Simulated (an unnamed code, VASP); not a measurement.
This is a calculation of TiO for VASP 6.6.1.

The input POSCAR:

```
TiO
1.0
    3.0093900000      0.0000000000      0.0000000000
    0.0000000000      3.0093900000      0.0000000000
    0.0000000000      0.0000000000      3.6804200000
Ti O
1 1
Direct
    0.0000000000      0.0000000000      0.0000000000
    0.0000000000      0.0000000000      0.5000000000
```

INCAR.step1

```
SYSTEM = TiO
PREC = Accurate
ENCUT = 520
EDIFF = 1E-5
ISMEAR = -1
SIGMA = 0.05
LREAL = .False.
LASPH = .True.
NELM = 100
ALGO = Normal
ISIF = 2
LWAVE = .True.
LCHARG = .False.
NBANDS = 16
GGA = PE
```

File INCAR.step2:

```
SYSTEM = TiO
PREC = Accurate
ENCUT = 520
EDIFF = 1E-7
ISMEAR = -1
SIGMA = 0.05
LREAL = .False.
LASPH = .True.
NELM = 100
ALGO = Normal
ISIF = 2
LWAVE = .False.
LCHARG = .False.
GGA = PE
LHFCALC = .True.
HFSCREEN = 0.2
AEXX = 0.25
PRECFOCK = Fast
NBANDS = 16
ISTART = 1
```

KPOINTS

```
Automatic mesh
0
Gamma
  5 5 4
  0 0 0
```

Potentials or basis: VASP PAW PBE potentials, release 64 (Ti_sv, O).

Command:

```bash
$ cat potpaw_PBE.64/Ti_sv/POTCAR potpaw_PBE.64/O/POTCAR > POTCAR
$ cp INCAR.step1 INCAR
$ mpirun -np 1 vasp_std > vasp.out
$ cp INCAR.step2 INCAR
$ mpirun -np 1 vasp_std > vasp.out
```

Translate it to the unnamed code. Potentials there: unnamed-code PAW.

As run (the cutoff follows the program's own potentials):

Contents of input.yaml:

```yaml
crystal:
  lattice:
    - [3.00939, 0.0, 0.0]
    - [0.0, 3.00939, 0.0]
    - [0.0, 0.0, 3.68042]
  atoms:
    - { symbol: Ti, position: [0.0, 0.0, 0.0] }
    - { symbol: O, position: [0.0, 0.0, 0.5] }
hamiltonian:
  xc: { exchange: pbe, correlation: pbe, exx: { coeff: 0.25, omega: 0.2 } }
  pseudopotentials: { kind: paw }
kpoints:
  mp_grid: { grid: [5, 5, 4] }
scf:
  occupations: { method: fermi_dirac, width: 0.05 }
output:
  forces: true
  stress: true
  eigenvalues: true
```

Potentials or basis: unnamed-code PAW.

Run with:

```sh
$ dft run input.yaml --threads 1 --pin off --max-ram 3584MiB --backend cpu --events-out ev --progress --plain --runs-dir out
```

Both were run:

|  | VASP | unnamed code | unnamed code less VASP |
| --- | --- | --- | --- |
| gap on the k mesh at the Fermi level (eV) | none | none | - |
| pressure (GPa) | -3.9 | -4.1 | -0.16 |
| largest component of the traceless stress (GPa) | 6.48 | 7.27 | +0.790 |

A gap of «none» marks a metal or a gap that the smearing closes. With one functional, cell and mesh, what is left measures potentials, basis and numerics.

Caveats: the k mesh is coarse (spacing up to 0.43 Å⁻¹), so the values aren't converged, least of all with exact exchange; the PAW data sets were made with another functional, which shifts forces and pressure a little (VASP); the PAW data sets come from PBE, with cores solved anew for the run's functional, which leaves a small shift of forces and pressure (unnamed code); the thresholds are loose for stress (unnamed code).

Run times:

- unnamed code: 22 s of wall time on 1 thread of an Intel Xeon at 2.3 GHz, started by `dft run input.yaml --threads 1 --pin off --max-ram 3584MiB --backend cpu --events-out ev --progress --plain --runs-dir out`.

Each time is that of a single run on a host shared with other jobs, which can slow it. A time includes anything else that the run computed. The unnamed code was a development build. These times show the scale of the cost.
